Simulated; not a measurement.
Input

```yaml
crystal:
  lattice:
    - [-3.0710266531, 2.6487865397, 1.3621942985]
    - [2.6487865397, -3.0710266531, 1.3621942985]
    - [2.3233655895, 2.3233655895, -2.1355278396]
  atoms:
    - { symbol: Ru, position: [0.980038841, 0.019961159, 0.0] }
    - { symbol: Ru, position: [0.769961159, 0.230038841, 0.5] }
hamiltonian:
  xc: blyp
  pseudopotentials:
    kind: paw
    paw:
      Ru: "pseudopotentials/Ru.paw"
basis:
  ecutwfc: 420
  fft_grid_basis: typed
kpoints:
  mp_grid: { grid: [27, 27, 19], shift: [0, 0, 0] }
magnetization:
  spin_polarized: false
scf:
  occupations: { method: fermi_dirac, width: 0.1 }
```

and its output:

```
Engine: dft, aarch64-unknown-linux-gnu
Pseudopotentials: kind: paw
Pseudopotential: Ru, paw, valence charge 16, recommended cutoff 420 eV (normal) 
Functional definition: BLYP
  parameter beta = 0.0042
  parameter a = 0.04918
  parameter b = 0.132
  parameter c = 0.2533
  parameter d = 0.349
  exchange = b88_x(beta = beta)
  correlation = lyp_c(a = a, b = b, c = c, d = d)
Crystal: 2 atoms, lattice volume = 31.047 Å³
Basis set: ecut = 420 eV, 621 PW (Γ), exchange–correlation on 60×60×54 points (8 copies of the dense FFT grid, shifted against one another)
Bands: 20, of which v1, the nominal top of the filled ones, is band 16 counted from 1 (15 counted from 0)
Symmetry: 4 space group operations
Space group: C2/c (ITA 15), of the structure as read, at distance tolerance 3.1e-5 Å
k-points: 3598 of 13851
Non-local potential: Ru, projectors of the file, l = 0: 3, l = 1: 2, l = 2: 2, l = 3: 1
PAW form: soft (Blöchl's): semilocal exchange-correlation on the pseudo side does not see the compensation charge
PAW frozen core: Ru, regenerated for the run's functional, and the local potential with it (the file was generated under x = pbe(κ = 0.804, μ = 0.2195149727645171), c = pbe(β = 0.06672455060314922))
PAW one-centre angular grid: Ru, 590 points (default); XC on 64 Gauss nodes
Initial density: superposition of atomic densities (neutral atoms: chi_scale 0, normalization atom), corrected by the library's trained network
Initial wavefunctions: pseudopotential atomic-orbital guess
Functional: x = b88, c = lyp
SCF iter   1: F=—  HF=-11784.468794 eV  |F-HF|=—  |Δ(HF+E_count)|=         —  Δρ=1.64e-2  dr2=8.05e-2  ethr=1.77e-3  ⟨swp⟩=4.9  Hψ=283493  notcnv=0
SCF iter   2: F=—  HF=-11784.456773 eV  |F-HF|=—  |Δ(HF+E_count)|=   1.20e-2  Δρ=9.20e-3  dr2=2.69e-2  ethr=2.51e-4  ⟨swp⟩=1.1  Hψ=101097  notcnv=0
SCF iter   3: F=—  HF=-11784.452024 eV  |F-HF|=—  |Δ(HF+E_count)|=   4.75e-3  Δρ=1.20e-3  dr2=5.94e-4  ethr=8.41e-5  ⟨swp⟩=2.0  Hψ=102045  notcnv=0
SCF iter   4: F=—  HF=-11784.452124 eV  |F-HF|=—  |Δ(HF+E_count)|=   9.98e-5  Δρ=9.50e-4  dr2=7.35e-4  ethr=1.86e-6  ⟨swp⟩=2.0  Hψ=131028  notcnv=0
SCF iter   5: F=—  HF=-11784.451919 eV  |F-HF|=—  |Δ(HF+E_count)|=   2.05e-4  Δρ=1.47e-4  dr2=5.34e-6  ethr=1.86e-6  ⟨swp⟩=2.0  Hψ=101095  notcnv=0
SCF iter   6: F=—  HF=-11784.451918 eV  |F-HF|=—  |Δ(HF+E_count)|=   8.64e-7  Δρ=2.98e-5  dr2=1.38e-7  ethr=1.67e-8  ⟨swp⟩=2.1  Hψ=115334  notcnv=0
SCF iter   7: F=-11784.451918 eV  HF=-11784.451918 eV  |F-HF|=1.69e-9  |Δ(HF+E_count)|=   9.50e-8  Δρ=6.66e-6  dr2=8.41e-9  ethr=3.13e-10  ⟨swp⟩=2.0  Hψ=144142  notcnv=0
SCF 1 converged in 7 iterations: F = -11784.451918 eV  dr2 = 8.41e-9
SCF converged after 7 iterations
Free energy (F): -11784.451918 eV
Harris-Foulkes:  -11784.451918 eV  (|F-HF|=1.69e-9)
Internal energy: -11784.392924 eV  (E = F + TS)
E sigma→0 (E₀):  -11784.422421 eV
Entropy (-TS):   -0.058995 eV (-29.497 meV/atom)
Fermi energy:    20.448622 eV
--- Per-component energies (eV) ---
  E_band       = -195.243010
  E_kinetic    = 1027.358450
  E_local      = -2955.310014  (includes V_loc(G=0)·N_el)
  E_nonlocal   = 687.447173
  E_hartree    = 977.365542
  E_xc         = -373.181646
  E_vxc        = -467.525484  (∫ρ·V_xc dr)
  E_paw        = -6956.546894  (= ΣΔE_a)
  E_vpaw       = -441.948548  (= ΣTr[D̂ρ^β])
  E_aug_tail   = -0.000432  (compensation charges beyond the density's cutoff)
  E_ewald      = -4191.703253
  E_core_change = 0.178150  (= ΣΔE_core)
  E_smearing   = -0.058995  (= −TS)
  E_closure    = 0.000000  (closes the sum)
  Σ components = -11784.451918   (vs F -11784.451918, Δ=0.00e0)
```

Timing: the run behind this (2 atoms in its input) needed 56 s on 2 threads (processor not recorded). The program was a development build.
